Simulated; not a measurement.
Method: DFT PBE, scalar-relativistic, plane waves, PAW. Cutoff 420 eV, Γ-centred meshes of about 0.25 Å⁻¹ or finer for metals and 0.3 Å⁻¹ for insulators (2π included), Gaussian smearing. No spin polarisation.

Temperature and zero-point effects are left out.

Two relaxed structures of Zn5Ge2O:

A.

```yaml
crystal:
  lattice:
    - [5.61777, 0.00000, 0.00000]
    - [0.00000, 5.61777, 0.00000]
    - [0.00000, 0.00000, 4.17203]
  atoms:
    - { symbol: Zn, position: [0.72519, 0.72519, 0.00000] }
    - { symbol: Zn, position: [0.27481, 0.72519, 0.00000] }
    - { symbol: Zn, position: [0.72519, 0.27481, 0.00000] }
    - { symbol: Zn, position: [0.00000, 0.00000, 0.50000] }
    - { symbol: Zn, position: [0.27481, 0.27481, 0.00000] }
    - { symbol: Ge, position: [0.50000, 0.00000, 0.50000] }
    - { symbol: Ge, position: [0.00000, 0.50000, 0.50000] }
    - { symbol: O, position: [0.00000, 0.00000, 0.00000] }
```

B.

```yaml
crystal:
  lattice:
    - [3.04828, 0.00000, 0.00000]
    - [-1.52414, 2.63989, 0.00000]
    - [0.00000, 0.00000, 15.31437]
  atoms:
    - { symbol: Zn, position: [0.66667, 0.33333, 0.91590] }
    - { symbol: Zn, position: [0.33333, 0.66667, 0.08410] }
    - { symbol: Zn, position: [0.33333, 0.66667, 0.36838] }
    - { symbol: Zn, position: [0.66667, 0.33333, 0.63162] }
    - { symbol: Zn, position: [0.00000, 0.00000, 0.50000] }
    - { symbol: Ge, position: [0.66667, 0.33333, 0.22399] }
    - { symbol: Ge, position: [0.33333, 0.66667, 0.77601] }
    - { symbol: O, position: [0.00000, 0.00000, 0.00000] }
```

Problem. Which is lower in energy, and by how much?

Solution. B is lower, by 96 meV/atom. A has space group P4/mmm (No. 123), 16.5 Å³/atom and no gap on its mesh; B has space group P-3m1 (No. 164), 15.4 Å³/atom and no gap. The denser one is the lower, and pressure would at first widen the difference. In A, Zn on a site of symmetry m2m has 1 O at 2.18 Å, 2 Zn at 2.53 Å and 4 Ge at 2.89 Å; around Ge lie 10 Zn at 2.81–2.89 Å; around O lie 6 Zn at 2.09–2.18 Å; 1 more site not described. In B, Zn on a site of symmetry 3m is surrounded by 3 O at 2.18 Å and 3 Ge at 2.77 Å; Ge is surrounded by 6 Zn at 2.77–2.83 Å and 6 Ge at 3.05 Å; around O lie 6 Zn at 2.18 Å; 2 more sites not described. Both come from trial cells of a structure search.

Cells relaxed within their symmetry can be saddle points.

Wall times, where recorded: PBE cell relaxation (2 runs, 8 atoms), 3.2 to 3.9 min each on one thread; PBE phonon run, 6.1 min on 3 threads. They ran on Arm Neoverse V2. Launch command of the longest: `dft run input.yaml --threads 3 --pin off --max-ram 7680MiB --backend cpu --events-out ev --progress --plain --runs-dir out`. This isn't a like-for-like benchmark. The hosts were shared, and the program was a development build.
